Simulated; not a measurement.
**Two states of Zr7O16**

```
Zr O
1.0
     0.00000    5.06849    5.06849
     5.06849    0.00000    5.06849
     5.06849    5.06849    0.00000
Zr O
7 16
Direct
  0.00000 0.00000 0.50000
  0.00000 0.50000 0.00000
  0.00000 0.50000 0.50000
  0.50000 0.00000 0.00000
  0.50000 0.00000 0.50000
  0.50000 0.50000 0.00000
  0.50000 0.50000 0.50000
  0.13241 0.13241 0.13241
  0.13241 0.13241 0.60276
  0.13241 0.60276 0.13241
  0.12500 0.62500 0.62500
  0.60276 0.13241 0.13241
  0.62500 0.12500 0.62500
  0.62500 0.62500 0.12500
  0.62500 0.62500 0.62500
  0.37500 0.37500 0.37500
  0.37500 0.37500 0.87500
  0.37500 0.87500 0.37500
  0.39724 0.86759 0.86759
  0.87500 0.37500 0.37500
  0.86759 0.39724 0.86759
  0.86759 0.86759 0.39724
  0.86759 0.86759 0.86759
```

Method: r2SCAN; PAW, plane waves to 500 eV, 3×3×3 Γ-centred mesh, fermi-dirac occupations (width 0.1 eV), atoms fixed.

State A: O8 up, O9 up, O10 up, O12 up, O19 up, O21 up, O22 up, O23 up (collinear spin). State B: O9 down, O12 down, O19 up, O21 down, O23 down (collinear spin).

**Question.** Which state is lower, and how do they differ?

**Answer.** State A is lower by 9.8 meV an atom at zero smearing; in free energy at this smearing B lies +8.6 meV an atom from A. So small a gap isn't resolved on this mesh where a state is a metal.

```
state  free energy (meV/atom)  largest moment in a small sphere (μB)  net moment (μB/cell)  gap on mesh (eV)  pressure (GPa)  largest force (eV/Å)
    A                     0.0                                   0.39                  3.94             metal             6.2                  0.61
    B                     8.6                                   0.40                  0.78             metal             6.2                  0.76
```

Origin: a cell with a point defect, so it need not be a known compound. Caveats: the k mesh is coarse if the cell is a metal.

Cost: of two timed runs behind this (inputs of 23 atoms), the shorter took 42 s of wall time and the longer 82 s, on 4 threads (processor not recorded). The program was a development build.
